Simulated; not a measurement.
TiTe:

```
Ti Te
1.0
     0.00000    3.31060    3.31060
     3.31060    0.00000    3.31060
     3.31060    3.31060    0.00000
Ti Te
1 1
Direct
  0.00000 0.00000 0.00000
  0.25000 0.25000 0.25000
```

The cell comes from a database or a generator and needn't be the stable form of this composition.

* Program: an electronic-structure code
* Task: relaxation of cell and atoms
* Functional: PBEsol0
* Potentials or basis: built-in PAW
* Cutoff: 420 eV (not typed: the program's choice for these potentials)
* k mesh: 4 × 4 × 4
* Occupations: fermi-dirac, width 0.05 eV
* Spin: no spin polarisation

At the start: volume 36.28 Å³/atom.

Question: How do energy, volume and symmetry change on relaxing?

Answer: It ends after 6 steps and the volume is 28.98 Å³/atom (-20.1 %); space group F-43m (No. 216, to 0.05 Å).

The path:
```
step  energy change (eV)  largest force (eV/Å)  volume (Å³)
   1              0.0000                0.0000        72.57
   2             -0.4526                0.0000        62.46
   3             -0.4987                0.0000        55.70
   4             -0.5177                0.0000        58.24
   5             -0.5181                0.0000        57.96
   6             -0.5157                0.0000        57.96
```

Final structure:
```
Ti Te
1.0
     0.00000    3.07155    3.07155
     3.07155    0.00000    3.07155
     3.07155    3.07155    0.00000
Ti Te
1 1
Direct
  0.00000 0.00000 0.00000
  0.25000 0.25000 0.25000
```

Caveat: the k mesh is coarse (spacing up to 0.41 Å⁻¹), so the values aren't converged, least of all with exact exchange; the volume moved by over 15 %; the plane-wave basis is chosen anew once the cell has moved, so the energies of steps on either side of that aren't comparable; the PAW data sets come from PBE, with cores solved anew for the run's functional, which leaves a small shift of forces and pressure.

Cost: the PBEsol0 cell relaxation behind this (2 atoms in its input) took 2.4 min of wall time on one NVIDIA H100 GPU, with 2 threads of AMD EPYC 7R13 (Zen 3). The host was shared, and the program was a development build.
